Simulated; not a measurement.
Structure: SiSnHH (chair-type functionalised monolayer), at its r2SCAN minimum. In-plane lattice: a = 4.273 Å, b = 4.273 Å, γ = 120.0°; thickness between the outer nuclei 3.99 Å. Si has 1 H at 1.49 Å and 3 Sn at 2.59 Å; Sn has 1 H at 1.72 Å and 3 Si at 2.59 Å; H has 1 Si at 1.49 Å; H has 1 Sn at 1.72 Å.

```
CELL_PARAMETERS angstrom
4.27331 0.00000 0.00000
-2.13666 3.70080 0.00000
0.00000 0.00000 31.60587
ATOMIC_POSITIONS crystal
Si 0.33333 0.66667 0.32819
Sn 0.66667 0.33333 0.30368
H 0.33333 0.66667 0.37540
H 0.66667 0.33333 0.24929
```
Two periodic directions, a and b.

The questions ask for values computed with an electronic-structure code on this geometry. Note: simulated data, non-magnetic, for a generated structure that need not be the stable one.

Given (12×12×1 mesh): With LDA the gap is 1.26 eV and direct, at Γ.

Task: What does PBE give for the gap (12×12×1 mesh)?

Result: PBE gives a direct gap of 1.38 eV at Γ. The gap differs by +0.12 eV from LDA's.

Task: How does the gap change from LDA to PBE+SOC (12×12×1)?

Result: PBE+SOC gives a direct gap of 1.28 eV at Γ. Spin-orbit coupling itself accounts for -0.098 eV. The gap differs by +0.02 eV from LDA's.

Task: How does the gap change from LDA to r2SCAN (12×12×1)?

Result: r2SCAN gives a direct gap of 1.67 eV at Γ. The gap differs by +0.41 eV from LDA's.

Task: How does the gap change from LDA to HSE06+SOC (6×6×1)?

Result: HSE06+SOC gives a direct gap of 1.94 eV at Γ. Spin-orbit coupling itself accounts for -0.111 eV. The gap differs by +0.68 eV from LDA's.

Task: Order these levels by the gap that they give, smallest first.
A. r2SCANh
B. HSE06
C. LC-ωPBE
D. PBE
E. PBE0
F. LDA
G. r2SCAN

Result: F (1.26 eV), D (1.38 eV), G (1.67 eV), B (2.05 eV), A (2.11 eV), E (2.68 eV), C (6.43 eV).

Task: Roughly how does the cost of the PBE+SOC run (12×12×1) compare with r2SCAN's (12×12×1)?

Result: About 2.5 times as much (3 core-minutes against 70 core-seconds, on 4 threads of Arm Neoverse V1 (shared host)).

Only the levels marked +SOC include spin-orbit coupling.

The meshes of the hybrids are coarse, so their gaps aren't converged to the digits shown.

For some runs the program warns that the potential is rough where the density is thin, which bears on empty states near the vacuum.
